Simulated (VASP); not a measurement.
# Ga3Sb (P4/mmm) in VASP: a series of runs

The runs below take Ga3Sb through relaxation of cell and atoms, with PBE.

Everything below comes from runs of VASP 6.6.1. Logs are shortened: lines on timing, memory, paths and dates and some standing lists are left out, and cuts for length are marked.

## (1) Starting point

The structure is tetragonal, space group P4/mmm (No. 123). The conventional cell has a = 4.338 Å, b = 4.338 Å, c = 5.329 Å, α = 90.00°, β = 90.00°, γ = 90.00°. Around Ga (site symmetry mmm) lie 8 Ga at 3.07 to 3.44 Å and 4 Sb at 3.44 Å. Ga (site symmetry 4/mmm) has 4 Sb at 3.07 Å and 8 Ga at 3.44 Å as nearest neighbours. Around Sb (site symmetry 4/mmm) lie 12 Ga at 3.07 to 3.44 Å.

The cell was built by a generator and needn't be a form met in nature.

## (2) Relaxation of cell and atoms, PBE

INCAR reads:

```
SYSTEM = Ga3Sb
  ALGO = Fast
  EDIFF = 1E-4
  EDIFFG = -0.08
  ENCUT = 520
  GGA = PE
  IBRION = 2
  ISIF = 3
  ISMEAR = 0
  LASPH = .TRUE.
  LCHARG = .FALSE.
  LREAL = .FALSE.
  LWAVE = .FALSE.
  NELM = 60
  NSW = 24
  PREC = Normal
  SIGMA = 0.15
```

KPOINTS reads:

```
k-points
0
G
  5 5 4
  0 0 0
```

POSCAR reads:

```
Ga3Sb
1.0
    4.3376914400      0.0000000000      0.0000000000
    0.0000000000      4.3376914400      0.0000000000
    0.0000000000      0.0000000000      5.3285956800
Ga Sb
3 1
Direct
    0.0000000000      0.5000000000      0.5000000000
    0.5000000000      0.0000000000      0.5000000000
    0.0000000000      0.0000000000      0.0000000000
    0.5000000000      0.5000000000      0.0000000000
```

Potentials or basis: VASP PAW PBE potentials, release 64 (Ga_d, Sb).

Command:

```bash
> cat potpaw_PBE.64/Ga_d/POTCAR potpaw_PBE.64/Sb/POTCAR > POTCAR
> mpirun -np 1 vasp_std > vasp.out
```

OUTCAR:

```text
SYSTEM = Ga3Sb
   EDIFF = 1E-4
   EDIFFG = -0.08
   ENCUT = 520
   GGA = PE
   IBRION = 2
   ISIF = 3
   ISMEAR = 0
   LASPH = .TRUE.
   LREAL = .FALSE.
   NELM = 60
   NSW = 24
   PREC = Normal

 ion  position               nearest neighbor table
   1  0.000  0.500  0.500-
   2  0.500  0.000  0.500-
   3  0.000  0.000  0.000-   4 3.07   4 3.07   4 3.07   4 3.07
   4  0.500  0.500  0.000-   3 3.07   3 3.07   3 3.07   3 3.07

  LATTYP: Found a simple tetragonal cell.
 ALAT       =     4.3376914400
 C/A-ratio  =     1.2284404628

  Lattice vectors:

 A1 = (   4.3376914400,   0.0000000000,   0.0000000000)
 A2 = (   0.0000000000,   4.3376914400,   0.0000000000)
 A3 = (   0.0000000000,   0.0000000000,   5.3285956800)

Analysis of symmetry for initial positions (statically):
=====================================================================
 Subroutine PRICEL returns:
 Original cell was already a primitive cell.

 Routine SETGRP: Setting up the symmetry group for a
 simple tetragonal supercell.

 Subroutine GETGRP returns: Found 16 space group operations
 (whereof 16 operations were pure point group operations)
 out of a pool of 16 trial point group operations.

The static configuration has the point symmetry D_4h.

Analysis of symmetry for dynamics (positions and initial velocities):
=====================================================================
 Subroutine PRICEL returns:
 Original cell was already a primitive cell.

 Routine SETGRP: Setting up the symmetry group for a
 simple tetragonal supercell.

 Subroutine GETGRP returns: Found 16 space group operations
 (whereof 16 operations were pure point group operations)
 out of a pool of 16 trial point group operations.

The dynamic configuration has the point symmetry D_4h.

 Subroutine INISYM returns: Found 16 space group operations
 (whereof 16 operations are pure point group operations),
 and found     1 'primitive' translations

----------------------------------------------------------------------------------------

                                     Primitive cell

  volume of cell :     100.2605

  direct lattice vectors                    reciprocal lattice vectors
     4.337691440  0.000000000  0.000000000     0.230537375  0.000000000  0.000000000
     0.000000000  4.337691440  0.000000000     0.000000000  0.230537375  0.000000000
     0.000000000  0.000000000  5.328595680     0.000000000  0.000000000  0.187666706

  length of vectors
     4.337691440  4.337691440  5.328595680     0.230537375  0.230537375  0.187666706

  position of ions in fractional coordinates (direct lattice)
     0.000000000  0.500000000  0.500000000
     0.500000000  0.000000000  0.500000000
     0.000000000  0.000000000  0.000000000
     0.500000000  0.500000000  0.000000000

  ion indices of the primitive-cell ions
   primitive index   ion index
                 1           1
                 2           2
                 3           3
                 4           4

----------------------------------------------------------------------------------------

 KPOINTS: k-points

Automatic generation of k-mesh.
 Grid dimensions read from file:
 generate k-points for:    5    5    4

 Generating k-lattice:

  Cartesian coordinates                     Fractional coordinates (reciprocal lattice)
     0.046107475  0.000000000  0.000000000     0.200000000  0.000000000  0.000000000
     0.000000000  0.046107475  0.000000000     0.000000000  0.200000000  0.000000000
     0.000000000  0.000000000  0.046916677     0.000000000  0.000000000  0.250000000

  Length of vectors
     0.046107475  0.046107475  0.046916677

  Shift w.r.t. Gamma in fractional coordinates (k-lattice)
     0.000000000  0.000000000  0.000000000

 Subroutine IBZKPT returns following result:
 ===========================================

 Found     18 irreducible k-points:

 Following reciprocal coordinates:
            Coordinates               Weight
  0.000000  0.000000  0.000000      1.000000
  0.200000  0.000000  0.000000      4.000000
  0.400000  0.000000  0.000000      4.000000
  0.200000  0.200000  0.000000      4.000000
  0.400000  0.200000  0.000000      8.000000
  0.400000  0.400000  0.000000      4.000000
[... 10 lines left out ...]
  0.400000  0.200000  0.500000      8.000000
  0.400000  0.400000  0.500000      4.000000
   k-points           NKPTS =     18   k-points in BZ     NKDIM =     18   number of bands    NBANDS=     26
   number of dos      NEDOS =    301   number of ions     NIONS =      4
   total plane-waves  NPLWV =  17280
   dimension x,y,z NGX =    24 NGY =   24 NGZ =   30
   dimension x,y,z NGXF=    48 NGYF=   48 NGZF=   60
   ions per type =               3   1
   NGX,Y,Z   is equivalent  to a cutoff of   9.20,  9.20,  9.36 a.u.
   NGXF,Y,Z  is equivalent  to a cutoff of  18.40, 18.40, 18.72 a.u.
 SYSTEM =  Ga3Sb
   PREC   = normal    normal or accurate (medium, high low for compatibility)
   ISTART =      0    job   : 0-new  1-cont  2-samecut
   ICHARG =      2    charge: 1-file 2-atom 10-const
   ISPIN  =      1    spin polarized calculation?
   LNONCOLLINEAR =      F non collinear calculations
   LSORBIT =      F    spin-orbit coupling
   LASPH  =      T    aspherical Exc in radial PAW
   ENCUT  =  520.0 eV  38.22 Ry    6.18 a.u.   8.07  8.07  9.91*2*pi/ulx,y,z
   NELM   =     60;   NELMIN=  2; NELMDL= -5     # of ELM steps
   EDIFF  = 0.1E-03   stopping-criterion for ELM
   LREAL  =      F    real-space projection
   EDIFFG = -.8E-01   stopping-criterion for IOM
   NSW    =     24    number of steps for IOM
   IBRION =      2    ionic relax: 0-MD 1-quasi-New 2-CG
   NFREE  =      1    steps in history (QN), initial steepest desc. (CG)
   ISIF   =      3    stress and relaxation
   ISYM   =      2    0-nonsym 1-usesym 2-fastsym
   POTIM  = 0.5000    time-step for ionic-motion
   TEBEG  =    0.0;   TEEND  =   0.0 temperature during run
   PSTRESS=    0.0 pullay stress
   NELECT =      44.0000    total number of electrons
   NUPDOWN=      -1.0000    fix difference up-down
   EMIN   =  10.00;   EMAX   =-10.00  energy-range for DOS
   EFERMI =   0.00;   METHOD = LEGACY
   ISMEAR =     0;   SIGMA  =   0.15  broadening in eV -4-tet -1-fermi 0-gaus
   EFERMI_NEDOS =   21; number of points for ismear=-14 and -15
   IALGO  =     68    algorithm
   IMIX   =      4    mixing-type and parameters
     AMIX     =   0.40;   BMIX     =  1.00
     AMIX_MAG =   1.60;   BMIX_MAG =  1.00
  volume/ion in A,a.u.               =      25.07       169.15
  Fermi-wavevector in a.u.,A,eV,Ry     =   1.244082  2.350974 21.058284  1.547740
  Thomas-Fermi vector in A             =   2.378364
   LORBIT       =      0    0 simple, 1 ext, 2 COOP (PROOUT), +10 PAW based schemes
   GGA     = PE    functional components
   LHFCALC =     F    Hartree Fock is set to
   AEXX    =    0.0000 exact exchange contribution
   IVDW    =     0    specifies the selected vdW correction
   LEPSILON=     F    determine dielectric tensor
   LRPA    =     F    only Hartree local field effects (RPA)
 conjugate gradient relaxation of ions
 non-spin polarized calculation
 RMM-DIIS sequential band-by-band and
 Gauss-broadening in eV      SIGMA  =   0.15
  energy-cutoff  :      520.00
  volume of cell :      100.26
 maximum number of plane-waves:      2722
   NGX = 17   NGY = 17   NGZ = 19

--------------------------------------- Ionic step        1  -------------------------------------------

 number of electron      44.0000122 magnetization

 Free energy of the ion-electron system (eV)
  ---------------------------------------------------
  ext. energy  EPLUGINS =         0.00000000
  ---------------------------------------------------
  free energy    TOTEN  =       -12.44543585 eV

  energy without entropy =      -12.42129013  energy(sigma->0) =      -12.43336299

 E-fermi :   4.7578     XC(G=0):  -9.8974

 val. band max:        4.7111955777   @ k =   0.4000   0.2000   0.5000
 cond. band min:       4.7830303397   @ k =   0.2000   0.0000   0.5000
 fundamental gap:      0.0718347619
 Fermi energy:         4.7577924636

 k-point     1 :       0.0000    0.0000    0.0000
  band No.  band energies     occupation
      1     -10.2035      2.00000
      2     -10.1529      2.00000
      3     -10.1386      2.00000
      4     -10.1219      2.00000
      5     -10.1219      2.00000
      6     -10.0513      2.00000
[... 18 lines left out ...]
     25       7.6164      0.00000
     26       8.6507      0.00000

 k-point     2 :       0.2000    0.0000    0.0000
  band No.  band energies     occupation
      1     -10.1805      2.00000
      2     -10.1360      2.00000
      3     -10.1267      2.00000
      4     -10.1156      2.00000
      5     -10.1137      2.00000
      6     -10.0548      2.00000
[... 18 lines left out ...]
     25       6.8832      0.00000
[... 506 lines left out ...]
  FORCE on cell =-STRESS in cart. coord.  units (eV):
  Direction    XX          YY          ZZ          XY          YZ          ZX
  --------------------------------------------------------------------------------------
  -------------------------------------------------------------------------------------
  Total       -0.5188990     -0.5188990     -0.8952632      0.0000000      0.0000000     -0.0000000
  in kB       -9.2297254     -9.2297254    -15.9241662      0.0000000      0.0000000     -0.0000000
  external PRESSURE =     -11.4612057 kB  Pullay stress =       0.0000000 kB

 VOLUME and BASIS-vectors are now :
 -----------------------------------------------------------------------------
  energy-cutoff  :      520.00
  volume of cell :       90.08
      direct lattice vectors                 reciprocal lattice vectors
     4.189812086  0.000000000 -0.000000000     0.238674189 -0.000000000  0.000000000
     0.000000000  4.189812086  0.000000000     0.000000000  0.238674189  0.000000000
    -0.000000000 -0.000000000  5.131159461     0.000000000 -0.000000000  0.194887726

 POSITION                                       TOTAL-FORCE (eV/Angst)
 -----------------------------------------------------------------------------------
     -0.00000      2.09491      2.56558         0.000000      0.000000      0.000000
      2.09491     -0.00000      2.56558        -0.000000      0.000000      0.000000
      0.00000      0.00000      0.00000        -0.000000     -0.000000      0.000000
      2.09491      2.09491      0.00000        -0.000000     -0.000000      0.000000
 -----------------------------------------------------------------------------------
    total drift:                                0.000000      0.000000     -0.000000

  FREE ENERGIE OF THE ION-ELECTRON SYSTEM (eV)
  ---------------------------------------------------
  free  energy   TOTEN  =       -12.6512840073 eV

  energy  without entropy=      -12.6373200734  energy(sigma->0) =      -12.64430204

--------------------------------------- Ionic step        3  -------------------------------------------

 number of electron      43.9999905 magnetization

 Free energy of the ion-electron system (eV)
  ---------------------------------------------------
  ext. energy  EPLUGINS =         0.00000000
  ---------------------------------------------------
  free energy    TOTEN  =       -12.66205893 eV

  energy without entropy =      -12.64927081  energy(sigma->0) =      -12.65566487

 E-fermi :   5.9996     XC(G=0): -10.4861

 val. band max:        5.9414126261   @ k =   0.4000   0.2000   0.5000
 cond. band min:       6.1379896731   @ k =   0.4000   0.0000   0.2500
 fundamental gap:      0.1965770470
 Fermi energy:         5.9995558735

 k-point     1 :       0.0000    0.0000    0.0000
  band No.  band energies     occupation
      1      -9.0555      2.00000
      2      -9.0154      2.00000
      3      -8.9770      2.00000
      4      -8.9770      2.00000
      5      -8.9741      2.00000
      6      -8.9138      2.00000
[... 18 lines left out ...]
     25       9.0650      0.00000
     26      10.0065      0.00000

 k-point     2 :       0.2000    0.0000    0.0000
  band No.  band energies     occupation
      1      -9.0248      2.00000
      2      -8.9926      2.00000
      3      -8.9700      2.00000
      4      -8.9650      2.00000
      5      -8.9563      2.00000
      6      -8.9093      2.00000
[... 18 lines left out ...]
     25       8.3122      0.00000
[... 468 lines left out ...]
  FORCE on cell =-STRESS in cart. coord.  units (eV):
  Direction    XX          YY          ZZ          XY          YZ          ZX
  --------------------------------------------------------------------------------------
  -------------------------------------------------------------------------------------
  Total        0.1167062      0.1167062     -0.3064605      0.0000000     -0.0000000      0.0000000
  in kB        2.1186008      2.1186008     -5.5632653      0.0000000     -0.0000000      0.0000000
  external PRESSURE =      -0.4420212 kB  Pullay stress =       0.0000000 kB

 VOLUME and BASIS-vectors are now :
 -----------------------------------------------------------------------------
  energy-cutoff  :      520.00
  volume of cell :       88.26
      direct lattice vectors                 reciprocal lattice vectors
     4.162278892  0.000000000 -0.000000000     0.240253002 -0.000000000  0.000000000
     0.000000000  4.162278892  0.000000000     0.000000000  0.240253002  0.000000000
    -0.000000000 -0.000000000  5.094399429     0.000000000 -0.000000000  0.196293992

 POSITION                                       TOTAL-FORCE (eV/Angst)
 -----------------------------------------------------------------------------------
     -0.00000      2.08114      2.54720         0.000000      0.000000      0.000000
      2.08114     -0.00000      2.54720        -0.000000      0.000000      0.000000
      0.00000      0.00000      0.00000        -0.000000     -0.000000      0.000000
      2.08114      2.08114      0.00000        -0.000000     -0.000000      0.000000
 -----------------------------------------------------------------------------------
    total drift:                                0.000000      0.000000     -0.000000

  FREE ENERGIE OF THE ION-ELECTRON SYSTEM (eV)
  ---------------------------------------------------
  free  energy   TOTEN  =       -12.6620589260 eV

  energy  without entropy=      -12.6492708075  energy(sigma->0) =      -12.65566487

 reached required accuracy - stopping structural energy minimisation
```

Wall time 22 s (1 thread of Intel Xeon 6975P-C (Granite Rapids), shared host); peak memory 0.16 GiB.

What came out:

| Quantity | Value |
| --- | --- |
| Free energy | -12.6621 eV |
| Relaxed volume | 22.06 Å³/atom |
| Relaxed cell | a = 4.162 Å, b = 4.162 Å, c = 5.094 Å, α = 90.00°, β = 90.00°, γ = 90.00° |
| Space group after relaxing (to 0.05 Å) | P4/mmm (No. 123) |
| Energy gained by relaxing | 54.2 meV/atom |
| Ionic steps | 3 |
| Pressure after relaxing | 0.0 GPa |
| Band gap on the k mesh | none (metal or under the smearing width) |

Step by step:
```
step  energy change (eV)  largest force (eV/Å)  pressure (GPa)  volume (Å³)
   1              0.0000                0.0000           -4.65       100.26
   2             -0.2058                0.0000           -1.15        90.08
   3             -0.2166                0.0000           -0.04        88.26
```

Final structure:
```yaml
crystal:
  lattice:
    - [4.16228, 0.00000, 0.00000]
    - [0.00000, 4.16228, 0.00000]
    - [0.00000, 0.00000, 5.09440]
  atoms:
    - { symbol: Ga, position: [0.00000, 0.50000, 0.50000] }
    - { symbol: Ga, position: [0.50000, 0.00000, 0.50000] }
    - { symbol: Ga, position: [0.00000, 0.00000, 0.00000] }
    - { symbol: Sb, position: [0.50000, 0.50000, 0.00000] }
```

Caveat: the relaxation stopped at a loose force limit of 0.08 eV/Å, so its end isn't a converged minimum.

## (3) Relaxation of cell and atoms, PBE

This run uses another cell than the first one, of 25.46 Å³/atom, 1.016 times its volume.

INCAR is that of step 2.

KPOINTS reads:

```
k-points
0
G
  2 7 7
  0 0 0
```

POSCAR reads:

```
Ga3Sb
1.0
   10.2489955800      0.0000000000      0.0000000000
    0.0000000000      1.8193821200      2.7306480400
    0.0000000000     -1.8193821200      2.7306480400
Ga Sb
3 1
Direct
    0.0000000000      0.1826674900      0.1826674900
    0.2484480000      0.7913442300      0.7913442300
    0.7515520000      0.7913442300      0.7913442300
    0.5000000000      0.2346440600      0.2346440600
```

Potentials or basis: VASP PAW PBE potentials, release 64 (Ga_d, Sb).

Command:

```bash
> cat potpaw_PBE.64/Ga_d/POTCAR potpaw_PBE.64/Sb/POTCAR > POTCAR
> mpirun -np 1 vasp_std > vasp.out
```

Run time: 2.5 min. Hardware: 1 thread of Intel Xeon 6975P-C (Granite Rapids), shared host; peak memory 0.21 GiB.

It converged, with:

```yaml
Free_energy: -12.4879 eV
Relaxed_volume: 22.00 Å³/atom
Relaxed_cell: a = 9.811 Å, b = 3.032 Å, c = 3.032 Å, α = 77.34°, β = 90.00°, γ = 90.00°
Space_group_after_relaxing_to_0.05_Å: Amm2 (No. 38)
Energy_gained_by_relaxing: 92.3 meV/atom
Ionic_steps: 18
Pressure_after_relaxing: 0.2 GPa
Largest_force_after_relaxing: 0.070 eV/Å
Band_gap_on_the_k_mesh: none (metal or under the smearing width)
```

Forces in eV/Å, atoms in the order of the input:
```
Ga   0.000  0.000  0.042
Ga  -0.065  0.000 -0.026
Ga   0.065  0.000 -0.026
Sb   0.000  0.000  0.010
```

Stress tensor (GPa, compression positive):
```
0.04 0.00 0.00
0.00 0.34 0.00
0.00 0.00 0.30
```

The path:
| step | energy change (eV) | largest force (eV/Å) | pressure (GPa) | volume (Å³) |
| --- | --- | --- | --- | --- |
| 1 | 0.0000 | 0.2650 | -3.50 | 101.84 |
| 2 | -0.1751 | 0.3247 | -1.60 | 93.84 |
| 3 | -0.2086 | 0.3678 | 0.01 | 90.87 |
| 4 | -0.2153 | 0.3925 | 0.33 | 89.74 |
| 5 | -0.2183 | 0.4204 | 1.01 | 88.41 |
| 6 | -0.2175 | 0.4847 | 0.20 | 89.08 |
| 7 | -0.2182 | 0.4159 | 0.80 | 88.68 |
| 8 | -0.2641 | 0.3657 | -0.57 | 88.16 |
| 9 | -0.3407 | 0.1440 | 1.14 | 86.35 |
| 10 | -0.3661 | 0.0437 | -0.62 | 89.54 |
| 11 | -0.3667 | 0.1025 | -0.16 | 89.11 |
| 12 | -0.3665 | 0.0381 | -1.25 | 89.33 |
| 13 | -0.3667 | 0.1130 | -0.21 | 89.18 |
| 14 | -0.3666 | 0.0401 | -1.41 | 89.25 |
| 15 | -0.3504 | 0.0901 | 1.80 | 84.79 |
| 16 | -0.3693 | 0.0938 | 0.25 | 87.95 |
| 17 | -0.3693 | 0.0821 | -0.38 | 88.10 |
| 18 | -0.3694 | 0.0702 | 0.23 | 88.00 |

Final structure:
```xyz
4
Lattice="9.8108 0.0000 0.0000 0.0000 1.8944 2.3674 0.0000 -1.8944 2.3674" Properties=species:S:1:pos:R:3 pbc="T T T"
Ga    0.0000    0.0000    0.8662
Ga    2.2851    0.0000    3.7407
Ga    7.5257    0.0000    3.7407
Sb    4.9054    0.0000    1.1219
```

Levels at points of the mesh, in eV from the Fermi level:
```tsv
k point	band 20	band 21	band 22	band 23	band 24	band 25
(0.00, 0.00, 0.00)	-4.01	2.77	3.73	4.05	5.16	6.30
(0.50, 0.00, 0.00)	-1.11	-0.70	4.08	5.17	5.98	6.80
```

Caveat: the relaxation stopped at a loose force limit of 0.08 eV/Å, so its end isn't a converged minimum.

[end of part 1 of 2]
